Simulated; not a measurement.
# Computed properties of In4Sb3N (ordering on zincblende)

All numbers come from a plane-wave code. No magnetic order and no zero-point or thermal motion; the cell was built from a prototype and may be hypothetical.

In4Sb3N as one 8-atom ordering (P-43m) on the zincblende lattice, relaxed with r2SCAN. It is cubic, P-43m (No. 215); a = 6.159 Å in the conventional setting, 29.20 Å³ an atom. N has 4 In at 2.26 Å; In has 1 N at 2.26 Å and 3 Sb at 2.83 Å; Sb has 4 In at 2.83 Å.

```
N In Sb
1.0
     6.15873    0.00000    0.00000
     0.00000    6.15873    0.00000
     0.00000    0.00000    6.15873
N In Sb
1 4 3
Cartesian
  0.0000 0.0000 0.0000
  4.8527 4.8527 4.8527
  1.3061 1.3061 4.8527
  1.3061 4.8527 1.3061
  4.8527 1.3061 1.3061
  3.0794 3.0794 0.0000
  3.0794 0.0000 3.0794
  0.0000 3.0794 3.0794
```

Relaxed lattice by functional, symmetry kept:

| functional | k mesh | a (Å) | volume (Å³/atom) |
| --- | --- | --- | --- |
| PBE | 4×4×4 | 6.230 | 30.23 |
| r2SCAN | 4×4×4 | 6.159 | 29.20 |

On this one geometry the levels give:

| level | k mesh | gap (eV) | kind | edges | least direct gap (eV) |
| --- | --- | --- | --- | --- | --- |
| PBE | 4×4×4 | none (overlap 0.41) | – | – | – |
| PBE+SOC | 4×4×4 | none (overlap 0.53) | – | – | – |
| r2SCAN | 4×4×4 | none (overlap 0.38) | – | – | – |

All runs use a smearing of 0.02 eV.
Wave cutoffs: 420 eV, 500 eV (r2SCAN).
Points off the special ones are mesh points or PBE's searched band edges, reused at the other levels.

r2SCAN gives no gap: the lowest nominally empty band dips 0.38 eV below the top of the last filled one (its bottom at R–X (0.30 of the way from R), the top at Γ), so the cell is a metal or semimetal at this level. With PBE+SOC the bands overlap by 0.53 eV (counted from 1, band 102 peaks at Γ and band 103 bottoms out at R–X (0.30 of the way from R)): no gap.

No level opens a gap, but no hybrid is among them, and semilocal functionals can close a real gap.

Only the levels marked +SOC include spin-orbit coupling.

Run times: 5 timed runs behind this (inputs of 8 atoms) needed 13 to 54 s of wall time each (median 20 s), on 2 threads of AMD EPYC 7R13 (Zen 3), plus one NVIDIA H100 GPU for one of the runs. Among them: r2SCAN single point, 13 s on 2 threads; PBE band structure, 17 s on 2 threads; r2SCAN relaxation, 44 s on 2 threads; PBE relaxation, 54 s on 2 threads. Launch command of the longest: `dft run input.yaml --threads 2 --pin off --max-ram 29491MiB --backend cpu --events-out ev --progress --plain --runs-dir out`. Each time covers all that its run computed. The hosts were shared, and the program was a development build.
